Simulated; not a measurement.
The calculation used DFT PBE, scalar-relativistic, plane waves, PAW. Settings: cutoff 420 eV, Γ-centred meshes spaced at most about 0.3 Å⁻¹ (2π included), Gaussian smearing. No spin polarisation in the final relaxations.

The zero of energy is the elements' standard structures at the same level; no fitted shifts are applied.

A relaxed structure of Zn4Se3S has 22.67 Å³/atom, −0.734 eV/atom against the elements, a gap of 1.30 eV on its mesh:

```
Zn Se S
1.0
     4.00308    0.00000    0.00000
     0.00000    4.00308    0.00000
     0.00000    0.00000   11.31617
Zn Se S
4 3 1
Cartesian
  2.0015 0.0000 10.0130
  0.0000 2.0015 1.3031
  2.0015 0.0000 4.2047
  0.0000 2.0015 7.1115
  2.0015 2.0015 2.7546
  0.0000 0.0000 5.6581
  2.0015 2.0015 8.5616
  0.0000 0.0000 0.0000
```

**Question.** Cd takes the place of Zn on the same sites, and the cell is relaxed. What changes?

**Answer.** Cd4Se3S has a = 4.337 Å, c = 12.233 Å: 28.75 Å³/atom, −0.635 eV/atom against the elements, a gap of 0.59 eV on its mesh. The volume per atom changes by +26.9 % and the formation energy by +0.099 eV/atom (from unrounded values). The gap narrows by 0.71 eV. Covalent radii: Zn 1.22 Å, Cd 1.44 Å; electronegativities 1.65 and 1.69. The cell follows the size of the atom. Cd on its first site is surrounded by 2 S at 2.59 Å and 2 Se at 2.67 Å; Cd on its second site is surrounded by 4 Se at 2.68 Å; Se on a site of symmetry 2mm has 4 Cd at 2.67–2.68 Å; S is surrounded by 4 Cd at 2.59 Å; 1 more site not described.

Space group P-4m2 (No. 115). a = 4.337 Å, b = 4.337 Å, c = 12.233 Å, α = 90.00°, β = 90.00°, γ = 90.00°
```csv
atom,site,symmetry,x,y,z
Cd,2g,2mm.,0.5000,0.0000,0.8844
Cd,2g,2mm.,0.5000,0.0000,0.3717
Se,2f,2mm.,0.5000,0.5000,0.2436
Se,1d,-4m2,0.0000,0.0000,0.5000
S,1a,-4m2,0.0000,0.0000,0.0000
```

The two cells were relaxed from separate starts that ended on the same group and sites; neither need be the stable form of its compound. Kohn–Sham gaps at this level usually fall short of measured ones. The reference forms of S and Se are held partly by dispersion forces, which this level lacks. Cells relaxed within their symmetry can be saddle points.

Run times: of two of the runs behind this (PBE cell relaxation; inputs of 8 atoms), the shorter took 6.9 min of wall time and the longer 9.4 min, on one thread of AMD EPYC (Zen 3). Launch command: `dft run input.yaml --threads 1 --pin off --max-ram 2560MiB --backend cpu --events-out ev --progress --plain --runs-dir out`. The hosts were shared, so the times are rough. The program was a development build.
